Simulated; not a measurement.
# Two states of Ba2CoWO6

```
Ba Co O W
1.0
    -0.04558    4.05870    4.06609
     4.02184   -0.05076    4.07127
     3.94466    3.98670    0.02643
Ba Co O W
2 1 6 1
Direct
  0.26145 0.19266 0.26619
  0.76759 0.71713 0.76512
  0.97014 0.00940 0.02191
  0.77135 0.26778 0.23997
  0.19528 0.76380 0.28519
  0.26938 0.77563 0.68008
  0.73471 0.24944 0.72890
  0.28221 0.26363 0.70710
  0.68341 0.75391 0.26038
  0.48141 0.49828 0.50226
```

Level: PBE, with U_eff = 5.73 eV on Co d, U_eff = 2.83 eV on W d (all-electron-ortho-atomic projectors); 420 eV; 4×4×4 Γ-centred mesh; fermi-dirac occupations (width 0.1 eV); the program, fixed geometry.

State A: no moments (no spin polarisation). State B: Co3 up (collinear spin).

Q: Compare the two self-consistent states.

A: State B is lower by 245.7 meV an atom at zero smearing; in free energy at this smearing B lies -240.3 meV an atom from A.

```csv
state,free energy (meV/atom),largest moment in a small sphere (μB),net moment (μB/cell),gap on mesh (eV),pressure (GPa),largest force (eV/Å)
A,240.3,0.00,0.00,metal,12.5,4.26
B,0.0,2.52,3.00,2.34,16.3,4.35
```

Origin: a strained cell with displaced atoms, so it need not be a known compound. Caveats: no spin-orbit coupling, which can shift this gap by tenths of an eV; atoms or cell far from equilibrium; gaps of Fe, Co and Ni magnets come out low on these datasets; odd electron count without spin polarisation, so a magnetic state may lie lower; the Fermi level lies in a narrow band between gaps, which spin or distortion may split; the k mesh is coarse if the cell is a metal.

Timing: of two timed runs behind this (inputs of 10 atoms), the shorter needed 84 s of wall time and the longer 1.9 min, on 2 threads of Arm Neoverse V1. Launch command: `dft run input.yaml --threads 2 --pin off --max-ram 5120MiB --backend cpu --events-out ev --progress --plain --runs-dir out`. The hosts were shared, so the times are rough. The program was a development build.
